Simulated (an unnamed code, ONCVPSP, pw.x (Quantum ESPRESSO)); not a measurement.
## lanthanum: does the ONCV potential hold in the solid?

ONCVPSP 4.0.1.1 (patched build) input, shortened (lines: element, Z, core and valence counts, functional; n l f; lmax; l rc ep ncon nbas qcut; lloc lpopt rc5 dvloc0; l nproj debl; icmod fcfact rcfact), PBE, scalar-relativistic:

```
  La 57.00    9    4        4      upf
    1    0    2.00
    2    0    2.00
    2    1    6.00
    3    0    2.00
    3    1    6.00
    3    2   10.00
    4    0    2.00
    4    1    6.00
    4    2   10.00
    5    0    2.00
    5    1    6.00
    5    2    1.00
    6    0    1.75
    3
    0    2.95    0.00    4    9    5.30
    1    1.95    0.00    4    8    3.90
    2    2.95    0.00    4    7    3.20
    3    2.25    0.03    3    6    5.70
    4    3    1.80    6.00
    0    2    1.70
    1    1    3.60
    2    1    0.40
    3    2    0.40
    0    0.00    0.00
```

In the f channel the program set the typed energies aside and used -0.209, 0.191 Ha.

Atomic tests: cutoffs needed: 28 Ha and 52 Ha (the cutoffs (Ha) at which the residual kinetic energy of the hardest occupied pseudo-wave falls to 1 and 0.1 mHa per electron); ghost test: no bound ghost flagged; no localised positive-energy state flagged; largest excitation error: -17 meV (all-electron minus pseudo) for 5s2 5p5 5d1 6s2, out of 4 test configurations.

Crystal test: sc La in pw.x 7.5, no spin, 10³ k-points, Fermi–Dirac smearing 0.01 Ry, cutoffs 120/480 Ry. The reference is all-electron LAPW (unnamed code) with the same functional, mesh and smearing; V0 and B0 come from Birch–Murnaghan fits to the pressures at five volumes. Errors are pseudo minus all-electron; Δ is the rms difference of the E(V) curves that follow from these fits, minima aligned, over ±6 % about the mean V0. Mesh and smearing are coarse, so the numbers serve the comparison and aren't converged zero-temperature values; the lattice is a test structure that the element need not adopt.

All-electron: a0 = 3.331 Å (V0 = 36.94 Å³/atom), B0 = 22.3 GPa.

How far does the potential miss the all-electron equation of state?

mean pressure error (GPa): -0.31; a0 (Å): 3.315; a0 error (%): -0.48; B0 error (%): -1.7; Δ (meV/atom): 2.6.

| V (Å³/atom) | P all-electron (GPa) | P pseudo (GPa) |
| --- | --- | --- |
| 35.159 | 1.20 | 0.82 |
| 36.084 | 0.55 | 0.20 |
| 37.009 | -0.04 | -0.34 |
| 37.934 | -0.56 | -0.83 |
| 38.859 | -1.03 | -1.27 |

At the middle volume, how do free energy and pressure move when the wave cutoff is lowered (ecutrho kept at four times it)?

```json
{"cutoff (Ry)": "54", "shift of F (meV/atom)": "+173.9", "shift of P (GPa)": "-1.01"}
{"cutoff (Ry)": "72", "shift of F (meV/atom)": "+115.1", "shift of P (GPa)": "+0.03"}
{"cutoff (Ry)": "96", "shift of F (meV/atom)": "+40.6", "shift of P (GPa)": "-1.11"}
```

The run at the middle volume (56 k-points, 9 iterations) took about 2.2 min on one core of a shared host (Neoverse-N1, 64 threads, 124 GiB, load 61).
